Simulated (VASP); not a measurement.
# Si (Fm-3m) in VASP: band structure with PBEsol

Aim: the band structure of Si with PBEsol.

Everything below comes from runs of VASP 6.6.1. Logs are shortened: lines on timing, memory, paths and dates and some standing lists are left out, and cuts for length are marked.

### 1 The structure

It takes space group Fm-3m (No. 225, cubic). Conventional cell: a = 3.831 Å, b = 3.831 Å, c = 3.831 Å, α = 90.00°, β = 90.00°, γ = 90.00°. Around Si (site symmetry m-3m) lie 12 Si at 2.71 Å.

The cell was built by a generator and needn't be a form met in nature.

### 2 Band structure, PBEsol

The input, INCAR:

```
SYSTEM = Si
PREC = Accurate
ENCUT = 520
EDIFF = 1E-6
ISMEAR = 1
SIGMA = 0.1
LREAL = .FALSE.
LASPH = .TRUE.
NELM = 80
ALGO = Normal
ISIF = 2
LWAVE = .FALSE.
LCHARG = .FALSE.
GGA = PS
NBANDS = 8
ICORELEVEL = 1
```

The input, KPOINTS:

```
regular mesh
0
G
  16 16 16
  0 0 0
```

The input, POSCAR:

```
Si                                      
1.0
    0.0000000000      1.9152827477      1.9152827477
    1.9152827477      0.0000000000      1.9152827477
    1.9152827477      1.9152827477      0.0000000000
  Si            
     1
Direct
     0.0000000000000000    0.0000000000000000    0.0000000000000000
```

The input, KPOINTS_OPT:

```
explicit points
206
Reciprocal
 0.0000000000  0.0000000000  0.0000000000 1
 0.0263157895  0.0000000000  0.0263157895 1
 0.0526315789  0.0000000000  0.0526315789 1
 0.0789473684  0.0000000000  0.0789473684 1
 0.1052631579  0.0000000000  0.1052631579 1
 0.1315789474  0.0000000000  0.1315789474 1
[... 198 lines left out ...]
 0.5000000000  0.2500000000  0.7500000000 1
 0.5000000000  0.0000000000  0.5000000000 1
```

Potentials or basis: VASP PAW PBE potentials, release 64 (Si).

The run is started by

```console
cat potpaw_PBE.64/Si/POTCAR > POTCAR
mpirun -np 1 vasp_std > vasp.out
```

OUTCAR:

```text
SYSTEM = Si
   PREC = Accurate
   ENCUT = 520
   EDIFF = 1E-6
   ISMEAR = 1
   LREAL = .FALSE.
   LASPH = .TRUE.
   NELM = 80
   ISIF = 2
   GGA = PS

 ion  position               nearest neighbor table
   1  0.000  0.000  0.000-

  LATTYP: Found a face centered cubic cell.
 ALAT       =     3.8305654954

  Lattice vectors:

 A1 = (   0.0000000000,   1.9152827477,   1.9152827477)
 A2 = (   1.9152827477,   0.0000000000,   1.9152827477)
 A3 = (   1.9152827477,   1.9152827477,   0.0000000000)

Analysis of symmetry for initial positions (statically):
=====================================================================
 Subroutine PRICEL returns:
 Original cell was already a primitive cell.

 Routine SETGRP: Setting up the symmetry group for a
 face centered cubic supercell.

 Subroutine GETGRP returns: Found 48 space group operations
 (whereof 48 operations were pure point group operations)
 out of a pool of 48 trial point group operations.

The static configuration has the point symmetry O_h .

Analysis of symmetry for dynamics (positions and initial velocities):
=====================================================================
 Subroutine PRICEL returns:
 Original cell was already a primitive cell.

 Routine SETGRP: Setting up the symmetry group for a
 face centered cubic supercell.

 Subroutine GETGRP returns: Found 48 space group operations
 (whereof 48 operations were pure point group operations)
 out of a pool of 48 trial point group operations.

The dynamic configuration has the point symmetry O_h .

 Subroutine INISYM returns: Found 48 space group operations
 (whereof 48 operations are pure point group operations),
 and found     1 'primitive' translations

----------------------------------------------------------------------------------------

                                     Primitive cell

  volume of cell :      14.0517

  direct lattice vectors                    reciprocal lattice vectors
     0.000000000  1.915282748  1.915282748    -0.261058061  0.261058061  0.261058061
     1.915282748  0.000000000  1.915282748     0.261058061 -0.261058061  0.261058061
     1.915282748  1.915282748  0.000000000     0.261058061  0.261058061 -0.261058061

  length of vectors
     2.708618838  2.708618838  2.708618838     0.452165825  0.452165825  0.452165825

  position of ions in fractional coordinates (direct lattice)
     0.000000000  0.000000000  0.000000000

  ion indices of the primitive-cell ions
   primitive index   ion index
                 1           1

----------------------------------------------------------------------------------------

 KPOINTS: regular mesh

Automatic generation of k-mesh.
 Grid dimensions read from file:
 generate k-points for:   16   16   16

 Generating k-lattice:

  Cartesian coordinates                     Fractional coordinates (reciprocal lattice)
    -0.016316129  0.016316129  0.016316129     0.062500000  0.000000000  0.000000000
     0.016316129 -0.016316129  0.016316129     0.000000000  0.062500000  0.000000000
     0.016316129  0.016316129 -0.016316129     0.000000000  0.000000000  0.062500000

  Length of vectors
     0.028260364  0.028260364  0.028260364

  Shift w.r.t. Gamma in fractional coordinates (k-lattice)
     0.000000000  0.000000000  0.000000000

 Subroutine IBZKPT returns following result:
 ===========================================

 Found    145 irreducible k-points:

 Following reciprocal coordinates:
            Coordinates               Weight
  0.000000  0.000000  0.000000      1.000000
  0.062500  0.000000  0.000000      8.000000
  0.125000  0.000000  0.000000      8.000000
  0.187500  0.000000  0.000000      8.000000
  0.250000  0.000000  0.000000      8.000000
  0.312500  0.000000  0.000000      8.000000
[... 16 lines left out ...]
 -0.125000  0.062500  0.000000     24.000000
 -0.062500  0.062500  0.000000     12.000000
 [... further k-points ...]
   k-points           NKPTS =    145   k-points in BZ     NKDIM =    145   number of bands    NBANDS=      8
   number of dos      NEDOS =    301   number of ions     NIONS =      1
   total plane-waves  NPLWV =   8000
   dimension x,y,z NGX =    20 NGY =   20 NGZ =   20
   dimension x,y,z NGXF=    40 NGYF=   40 NGZF=   40
   ions per type =               1
   NGX,Y,Z   is equivalent  to a cutoff of  12.28, 12.28, 12.28 a.u.
   NGXF,Y,Z  is equivalent  to a cutoff of  24.55, 24.55, 24.55 a.u.
 SYSTEM =  Si
   PREC   = accura    normal or accurate (medium, high low for compatibility)
   ISTART =      0    job   : 0-new  1-cont  2-samecut
   ICHARG =      2    charge: 1-file 2-atom 10-const
   ISPIN  =      1    spin polarized calculation?
   LNONCOLLINEAR =      F non collinear calculations
   LSORBIT =      F    spin-orbit coupling
   LASPH  =      T    aspherical Exc in radial PAW
   ENCUT  =  520.0 eV  38.22 Ry    6.18 a.u.   5.04  5.04  5.04*2*pi/ulx,y,z
   NELM   =     80;   NELMIN=  2; NELMDL= -5     # of ELM steps
   EDIFF  = 0.1E-05   stopping-criterion for ELM
   LREAL  =      F    real-space projection
[... 7 lines left out ...]
   TEBEG  =    0.0;   TEEND  =   0.0 temperature during run
   PSTRESS=    0.0 pullay stress
   NELECT =       4.0000    total number of electrons
   NUPDOWN=      -1.0000    fix difference up-down
   EMIN   =  10.00;   EMAX   =-10.00  energy-range for DOS
   EFERMI =   0.00;   METHOD = LEGACY
   ISMEAR =     1;   SIGMA  =   0.10  broadening in eV -4-tet -1-fermi 0-gaus
   EFERMI_NEDOS =   21; number of points for ismear=-14 and -15
   IALGO  =     38    algorithm
   IMIX   =      4    mixing-type and parameters
     AMIX     =   0.40;   BMIX     =  1.00
     AMIX_MAG =   1.60;   BMIX_MAG =  1.00
  volume/ion in A,a.u.               =      14.05        94.83
  Fermi-wavevector in a.u.,A,eV,Ry     =   1.076925  2.035092 15.779580  1.159766
  Thomas-Fermi vector in A             =   2.212822
   LORBIT       =      0    0 simple, 1 ext, 2 COOP (PROOUT), +10 PAW based schemes
   GGA     = PS    functional components
   LHFCALC =     F    Hartree Fock is set to
   AEXX    =    0.0000 exact exchange contribution
   IVDW    =     0    specifies the selected vdW correction
   LEPSILON=     F    determine dielectric tensor
   LRPA    =     F    only Hartree local field effects (RPA)
 non-spin polarized calculation
 Methfessel and Paxton  Order N= 1 SIGMA  =   0.10
  energy-cutoff  :      520.00
  volume of cell :       14.05
 maximum number of plane-waves:       391
   NGX =  9   NGY =  9   NGZ =  9

 number of electron       4.0000000 magnetization

 Free energy of the ion-electron system (eV)
  ---------------------------------------------------
  ext. energy  EPLUGINS =         0.00000000
  ---------------------------------------------------
  free energy    TOTEN  =        -5.33941731 eV

  energy without entropy =       -5.33971017  energy(sigma->0) =       -5.33951493

 the core state eigenenergies are
   1-  1s  -1770.7204  2s   -124.3327  2p    -80.3864

 E-fermi :  10.5324     XC(G=0): -11.3641

 val. band max:       10.5301212647   @ k =   0.5000   0.3750   0.0000
 cond. band min:      10.5379108311   @ k =  -0.2500   0.1250   0.0000
 fundamental gap:      0.0077895664
 Fermi energy:        10.5323688744

 k-point     1 :       0.0000    0.0000    0.0000
  band No.  band energies     occupation
      1      -4.2144      2.00000
      2      21.9972      0.00000
      3      21.9972      0.00000
      4      21.9972      0.00000
      5      22.5548      0.00000
      6      22.5548      0.00000
      7      22.5548      0.00000
      8      27.9520      0.00000

 k-point     2 :       0.0625    0.0000    0.0000
  band No.  band energies     occupation
      1      -4.0984      2.00000
      2      19.8682      0.00000
      3      21.2896      0.00000
      4      21.2896      0.00000
      5      23.4080      0.00000
      6      23.4080      0.00000
      7      23.6830      0.00000
      8      28.9006      0.00000

 k-point     3 :       0.1250    0.0000    0.0000
  band No.  band energies     occupation
      1      -3.7506      2.00000
      2      17.1642      0.00000
      3      20.5361      0.00000
      4      20.5361      0.00000
      5      24.0201      0.00000
      6      24.4917      0.00000
      7      24.4917      0.00000
      8      27.9578      0.00000

 k-point     4 :       0.1875    0.0000    0.0000
  band No.  band energies     occupation
      1      -3.1724      2.00000
      2      14.4481      0.00000
      3      19.9568      0.00000
      4      19.9568      0.00000
      5      23.9781      0.00000
      6      24.9084      0.00000
      7      24.9084      0.00000
      8      27.6901      0.00000

 k-point     5 :       0.2500    0.0000    0.0000
  band No.  band energies     occupation
      1      -2.3658      2.00000
      2      11.8359     -0.00000
      3      19.5597      0.00000
      4      19.5597      0.00000
      5      23.8834      0.00000
      6      24.1495      0.00000
      7      24.1495      0.00000
      8      28.8672      0.00000
[... 177 lines left out ...]
 k-point    22 :      -0.1875    0.0625    0.0000
  band No.  band energies     occupation
      1      -2.8262      2.00000
      2      13.6455      0.00000
      3      17.8641      0.00000
      4      21.0200      0.00000
      5      23.7825      0.00000
      6      24.5280      0.00000
      7      25.3300      0.00000
      8      26.6573      0.00000

 k-point    23 :      -0.1250    0.0625    0.0000
  band No.  band energies     occupation
      1      -3.4805      2.00000
      2      16.3162      0.00000
      3      18.3720      0.00000
      4      21.5953      0.00000
      5      23.6807      0.00000
      6      24.4719      0.00000
      7      25.7034      0.00000
      8      26.5355      0.00000

 k-point    24 :      -0.0625    0.0625    0.0000
  band No.  band energies     occupation
      1      -3.9051      2.00000
      2      18.8861      0.00000
      3      19.1754      0.00000
      4      22.0805      0.00000
      5      22.8543      0.00000
      6      24.1029      0.00000
      7      24.9083      0.00000
      8      27.6867      0.00000

 [... further k-points ...]

------------------------ aborting loop because EDIFF is reached ----------------------------------------

  FORCE on cell =-STRESS in cart. coord.  units (eV):
  Direction    XX          YY          ZZ          XY          YZ          ZX
  --------------------------------------------------------------------------------------
  -------------------------------------------------------------------------------------
  Total       -0.0004989     -0.0004989     -0.0004989     -0.0000000     -0.0000000      0.0000000
  in kB       -0.0568839     -0.0568839     -0.0568839     -0.0000000     -0.0000000      0.0000000
  external PRESSURE =      -0.0568839 kB  Pullay stress =       0.0000000 kB

 VOLUME and BASIS-vectors are now :
 -----------------------------------------------------------------------------
  energy-cutoff  :      520.00
  volume of cell :       14.05
      direct lattice vectors                 reciprocal lattice vectors
     0.000000000  1.915282748  1.915282748    -0.261058061  0.261058061  0.261058061
     1.915282748  0.000000000  1.915282748     0.261058061 -0.261058061  0.261058061
     1.915282748  1.915282748  0.000000000     0.261058061  0.261058061 -0.261058061

 POSITION                                       TOTAL-FORCE (eV/Angst)
 -----------------------------------------------------------------------------------
      0.00000      0.00000      0.00000         0.000000      0.000000      0.000000
 -----------------------------------------------------------------------------------
    total drift:                                0.000000      0.000000      0.000000

  FREE ENERGIE OF THE ION-ELECTRON SYSTEM (eV)
  ---------------------------------------------------
  free  energy   TOTEN  =        -5.3394173128 eV

  energy  without entropy=       -5.3397101742  energy(sigma->0) =       -5.33951493
```

It took 16 s on 1 thread of Intel Xeon Platinum 8488C (Sapphire Rapids), shared host; peak memory 0.14 GiB.

What came out:

```yaml
Free_energy: -5.3394 eV
Pressure: 0.0 GPa
Band_gap_along_the_path: none (metal or under the smearing width)
```

Levels at the corners of the path, in eV from the Fermi level:
```csv
point,band 1,band 2,band 3,band 4,band 5,band 6,band 7
Γ,-14.75,11.46,11.46,11.46,12.02,12.02,12.02
X,-5.52,-4.55,3.25,3.25,4.33,6.95,24.98
X,-5.52,-4.55,3.25,3.25,4.33,6.95,24.98
W,-3.20,-3.20,-2.62,-1.67,14.64,15.20,15.20
W,-3.20,-3.20,-2.62,-1.67,14.64,15.20,15.20
K,-4.36,-4.04,-3.20,4.33,6.82,14.47,20.96
K,-4.36,-4.04,-3.20,4.33,6.82,14.47,20.96
Γ,-14.75,11.46,11.46,11.46,12.02,12.02,12.02
Γ,-14.75,11.46,11.46,11.46,12.02,12.02,12.02
L,-7.71,-7.17,8.81,8.81,10.91,10.91,13.60
L,-7.71,-7.17,8.81,8.81,10.91,10.91,13.60
U,-4.36,-4.04,-3.20,4.33,6.82,14.47,20.96
U,-4.36,-4.04,-3.20,4.33,6.82,14.47,20.96
W,-3.20,-3.20,-2.62,-1.67,14.64,15.20,15.20
W,-3.20,-3.20,-2.62,-1.67,14.64,15.20,15.20
L,-7.71,-7.17,8.81,8.81,10.91,10.91,13.60
L,-7.71,-7.17,8.81,8.81,10.91,10.91,13.60
K,-4.36,-4.04,-3.20,4.33,6.82,14.47,20.96
U,-4.36,-4.04,-3.20,4.33,6.82,14.47,20.96
X,-5.52,-4.55,3.25,3.25,4.33,6.95,24.98
```

Core levels (eV, on the scale of the bands):
| atom | levels |
| --- | --- |
| 1 Si | 1s -1770.7, 2s -124.3, 2p -80.4 |

Caveat: the PAW data sets were made with another functional, which shifts forces and pressure a little.
